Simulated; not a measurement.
Theory: DFT PBE, scalar-relativistic, plane waves, PAW. All cells share a 420 eV cutoff and Γ-centred k meshes spaced at most about 0.3 Å⁻¹ (about 0.25 or finer for metals, 2π included). No spin polarisation.

These are static total energies at zero pressure.

Question: Order these relaxed structures of BeZn2S2O by energy, lowest first, with the energy over the lowest of them.
A.

```
CELL_PARAMETERS angstrom
-2.13843 2.13843 6.08563
2.13843 -2.13843 6.08563
2.13843 2.13843 -6.08563
ATOMIC_POSITIONS crystal
Be 0.00000 0.00000 0.00000
Zn 0.34651 0.34651 0.00000
Zn 0.65349 0.65349 0.00000
S 0.75000 0.25000 0.50000
S 0.25000 0.75000 0.50000
O 0.50000 0.50000 0.00000
```

B.

```
CELL_PARAMETERS angstrom
4.47185 0.00000 0.00000
-2.23592 3.87273 0.00000
0.00000 0.00000 4.67302
ATOMIC_POSITIONS crystal
Be 0.00000 0.00000 0.50000
Zn 0.33333 0.66667 0.00000
Zn 0.66667 0.33333 0.00000
S 0.33333 0.66667 0.50000
S 0.66667 0.33333 0.50000
O 0.00000 0.00000 0.00000
```

C.

```
CELL_PARAMETERS angstrom
3.99043 0.00000 0.00000
0.00000 3.99043 0.00000
0.00000 0.00000 6.89691
ATOMIC_POSITIONS crystal
Be 0.00000 0.00000 0.00000
Zn 0.50000 0.00000 0.53214
Zn 0.00000 0.50000 0.46786
S 0.50000 0.00000 0.92054
S 0.00000 0.50000 0.07946
O 0.50000 0.50000 0.00000
```

Answer: B (0 meV/atom), C (47 meV/atom), A (156 meV/atom). Forms: B P6/mmm; C P-4m2; A I4/mmm. All come from invented guesses. The lowest form computed isn't among them: it has space group P4/mmm (No. 123), 24.4 Å³/atom and lies 248 meV/atom below the best shown.

Cells relaxed within their symmetry can be saddle points. Some types were kept out of the candidates beforehand, so the set may lack a known form.
